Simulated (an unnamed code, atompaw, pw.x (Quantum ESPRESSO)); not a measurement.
# From atom to crystal: PAW (atompaw) potential for lead

lead, PAW, made with atompaw 4.2.0.5 (PBE, scalar-relativistic). Core [Kr] 4d10 4f14, reference 5s2 5p6 5d10 6s2 6p2. Waves: 5s (bound): rc 1.60 bohr; 6s (bound): rc 1.25 bohr; 5p (bound): rc 1.45 bohr; 6p (bound): rc 1.65 bohr; 5d (bound): rc 2.40 bohr; 5d channel at -1.1 Ry: rc 2.40 bohr. Local part: troulliermartins scheme with l = 3 at 0 Ry, radius 2.15 bohr. Core correction: smooth core density matched at 2.15 bohr. Augmentation charge: gaussian compensation charge, radius 2.25 bohr; PAW radius 2.40 bohr; waves and projectors: modrrkj vanderbiltortho.

Atomic tests: cutoffs needed: 50 Ry and 90 Ry (the cutoffs (Ry, on a coarse ladder) from which the occupation-weighted sum of valence levels, in a spherical-Bessel basis at the reference potential, stays within 10 and 1 mRy of its value at 400 Ry); ghost test: no extra level below or beside the all-electron valence levels (s, p, d, f tested) (spherical-Bessel basis up to 400 Ry, 20 bohr box); lowest eigenvalue of the overlap operator: 0.39 (s channel).

Crystal test: sc Pb in pw.x 7.5, no spin, 10³ k-points, Fermi–Dirac smearing 0.01 Ry, cutoffs 110/900 Ry. The reference is all-electron LAPW (unnamed code) with the same functional, mesh and smearing; V0 and B0 come from Birch–Murnaghan fits to the pressures at five volumes. Errors are pseudo minus all-electron; Δ is the rms difference of the E(V) curves that follow from these fits, minima aligned, over ±6 % about the mean V0. Mesh and smearing are coarse, so the numbers serve the comparison and aren't converged zero-temperature values; the lattice is a test structure that the element need not adopt.

All-electron: a0 = 3.254 Å (V0 = 34.44 Å³/atom), B0 = 34.9 GPa.

Question: How far does the potential miss the all-electron equation of state?

Answer: mean pressure error (GPa): -0.39; a0 (Å): 3.242; a0 error (%): -0.36; B0 error (%): +1.9; Δ (meV/atom): 2.9.

```csv
V (Å³/atom),P all-electron (GPa),P pseudo (GPa)
32.825,1.89,1.44
33.689,0.81,0.41
34.553,-0.11,-0.49
35.417,-0.91,-1.27
36.281,-1.60,-1.94
```

Question: At the middle volume, how do free energy and pressure move when the wave cutoff is lowered (ecutrho held at 900 Ry)?

Answer:

```json
{"cutoff (Ry)": "50", "shift of F (meV/atom)": "+105.1", "shift of P (GPa)": "-1.98"}
{"cutoff (Ry)": "66", "shift of F (meV/atom)": "+15.4", "shift of P (GPa)": "-0.09"}
{"cutoff (Ry)": "88", "shift of F (meV/atom)": "+5.9", "shift of P (GPa)": "-0.18"}
```

Input at the middle volume:

```
&control
  calculation='scf', prefix='x', pseudo_dir='./', outdir='./tmp', tstress=.true., disk_io='none'
/
&system
  ibrav=0, nat=1, ntyp=1, ecutwfc=110, ecutrho=900, nbnd=20,
  occupations='smearing', smearing='fd', degauss=0.01
/
&electrons
  conv_thr=1e-09, mixing_beta=0.4, electron_maxstep=70
/
ATOMIC_SPECIES
Pb 1.0 Pb.UPF
CELL_PARAMETERS angstrom
  3.25708121 0.00000000 0.00000000
  0.00000000 3.25708121 0.00000000
  0.00000000 0.00000000 3.25708121
ATOMIC_POSITIONS crystal
Pb 0.0000 0.0000 0.0000
K_POINTS automatic
10 10 10 0 0 0
```

```bash
pw.x < Pb.scf.in > Pb.scf.out
```

Lines of the output:

```
Message from routine setup:
     using ibrav=0 with symmetry is DISCOURAGED, use correct ibrav instead
     lattice parameter (alat)  =       6.1550  a.u.
     unit-cell volume          =     233.1752 (a.u.)^3
     number of electrons       =        22.00
     number of Kohn-Sham states=           20
     kinetic-energy cutoff     =     110.0000  Ry
     charge density cutoff     =     900.0000  Ry
     scf convergence threshold =      1.0E-09
     Exchange-correlation= SLA PW PBX PBC
     number of k points=    56  Fermi-Dirac smearing, width (Ry)=  0.0100
     iteration #  1     ecut=   110.00 Ry     beta= 0.40
     total energy              =   -1116.87155272 Ry
     estimated scf accuracy    <       0.00141168 Ry
     iteration #  2     ecut=   110.00 Ry     beta= 0.40
     total energy              =   -1116.87221509 Ry
     estimated scf accuracy    <       0.00047849 Ry
     iteration #  3     ecut=   110.00 Ry     beta= 0.40
     total energy              =   -1116.87240324 Ry
     estimated scf accuracy    <       0.00002950 Ry
     iteration #  4     ecut=   110.00 Ry     beta= 0.40
     total energy              =   -1116.87240741 Ry
     estimated scf accuracy    <       0.00000653 Ry
     iteration #  5     ecut=   110.00 Ry     beta= 0.40
     total energy              =   -1116.87240795 Ry
     estimated scf accuracy    <       0.00000005 Ry
     iteration #  6     ecut=   110.00 Ry     beta= 0.40
     total energy              =   -1116.87240782 Ry
     estimated scf accuracy    <          2.0E-09 Ry
     iteration #  7     ecut=   110.00 Ry     beta= 0.40
     total energy              =   -1116.87240784 Ry
     estimated scf accuracy    <          1.1E-09 Ry
     iteration #  8     ecut=   110.00 Ry     beta= 0.40
     the Fermi energy is    10.3451 ev
!    total energy              =   -1116.87240785 Ry
     estimated scf accuracy    <          3.3E-10 Ry
     smearing contrib. (-TS)   =      -0.00281815 Ry
     The total energy is F=E-TS. E is the sum of the following terms:
     one-electron contribution =    -242.40368868 Ry
     hartree contribution      =     148.00033125 Ry
     xc contribution           =     -33.92846036 Ry
     ewald contribution        =    -223.11192317 Ry
     one-center paw contrib.   =    -765.42584873 Ry
     convergence has been achieved in   8 iterations
          total   stress  (Ry/bohr**3)                   (kbar)     P=       -4.88
     Message from routine punch:
     Nothing written, as per user request (disk_io='none')
```

The run at the middle volume (56 k-points, 8 iterations) took about 63 s on one core of a shared host (Intel(R) Xeon(R) Platinum 8488C, 96 threads, 744 GiB, load 38).
